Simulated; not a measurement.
# zincblende-structured LuN

Method: PBEsol, scalar-relativistic; no spin polarisation; PAW, 420 eV, 10×10×10 k-mesh, Gaussian smearing of 0.05 eV; PAW files: the program's generated set soft_2.

```cif
data_structure
_symmetry_space_group_name_H-M 'P 1'
_symmetry_Int_Tables_number 1
_cell_length_a 3.5873
_cell_length_b 3.5873
_cell_length_c 3.5873
_cell_angle_alpha 60.000
_cell_angle_beta 60.000
_cell_angle_gamma 60.000
_cell_volume 32.64
loop_
_atom_site_label
_atom_site_type_symbol
_atom_site_fract_x
_atom_site_fract_y
_atom_site_fract_z
_atom_site_occupancy
Lu1 Lu 0.00000 0.00000 0.00000 1
N1 N 0.25000 0.25000 0.25000 1
```

The start was a prototype's sites filled with these elements. The Crystallography Open Database lists the compound in space group Fm-3m (rock salt), so this is a trial structure.

Question: Which orbitals make up the states within about 0.6 eV of each band edge?

Answer: Valence edge: N 2p 79 %, Lu 5d 11 %. Conduction edge: Lu 5d 86 %. Shares are among the projected shells; the gap is 2.16 eV.

Density of states (tetrahedra, averaged over 0.5 eV; states/eV per cell of 2 atoms; energy in eV from the Fermi level; projections on Löwdin-orthogonalised atomic orbitals, summed over sites):

| E | total | Lu 4f | Lu 5d | N 2p | Lu 6s | N 2s |
| --- | --- | --- | --- | --- | --- | --- |
| -4.60 | 0.2 | 0.0 | 0.1 | 0.1 | 0.0 | 0.0 |
| -4.10 | 3.4 | 1.7 | 0.4 | 1.1 | 0.2 | 0.0 |
| -3.60 | 24.4 | 23.3 | 0.2 | 0.8 | 0.0 | 0.0 |
| -3.10 | 3.9 | 1.9 | 0.7 | 1.1 | 0.2 | 0.0 |
| -2.60 | 1.0 | 0.2 | 0.3 | 0.5 | 0.0 | 0.0 |
| -2.10 | 4.1 | 0.6 | 1.0 | 2.4 | 0.1 | 0.0 |
| -1.60 | 2.2 | 0.2 | 0.4 | 1.6 | 0.0 | 0.0 |
| -1.10 | 0.8 | 0.0 | 0.1 | 0.6 | 0.0 | 0.0 |
| -0.60 | 0.0 | 0.0 | 0.0 | 0.0 | 0.0 | 0.0 |
| -0.10 | 0.0 | 0.0 | 0.0 | 0.0 | 0.0 | 0.0 |
| 0.40 | 0.0 | 0.0 | 0.0 | 0.0 | 0.0 | 0.0 |
| 0.90 | 0.0 | 0.0 | 0.0 | 0.0 | 0.0 | 0.0 |
| 1.40 | 0.9 | 0.0 | 0.8 | 0.0 | 0.0 | 0.0 |
| 1.90 | 0.7 | 0.0 | 0.5 | 0.1 | 0.1 | 0.0 |
| 2.40 | 0.7 | 0.0 | 0.4 | 0.1 | 0.1 | 0.0 |
| 2.90 | 0.8 | 0.0 | 0.4 | 0.1 | 0.1 | 0.0 |
| 3.40 | 0.7 | 0.0 | 0.3 | 0.2 | 0.1 | 0.0 |
| 3.90 | 1.2 | 0.0 | 0.8 | 0.2 | 0.1 | 0.0 |
| 4.40 | 2.5 | 0.0 | 1.8 | 0.5 | 0.1 | 0.1 |
| 4.90 | 1.0 | 0.0 | 0.8 | 0.1 | 0.0 | 0.0 |
| 5.40 | 1.6 | 0.0 | 1.4 | 0.1 | 0.0 | 0.0 |
| 5.90 | 1.2 | 0.0 | 1.0 | 0.1 | 0.0 | 0.0 |

Formal charges Lu³⁺, N³⁻ balance and leave closed shells on every ion, so a band insulator is expected, and the gap is 2.16 eV.

The lowest excitation takes an electron from N back to Lu, as in polar semiconductors.

Semilocal functionals underestimate band gaps, commonly by a third or more. For elements this heavy, spin–orbit coupling would shift levels and gaps; it isn't included here.

Run time: the PBEsol single point behind this (2 atoms in its input) took 1.8 s of wall time on 4 threads (processor not recorded). The program was a development build.
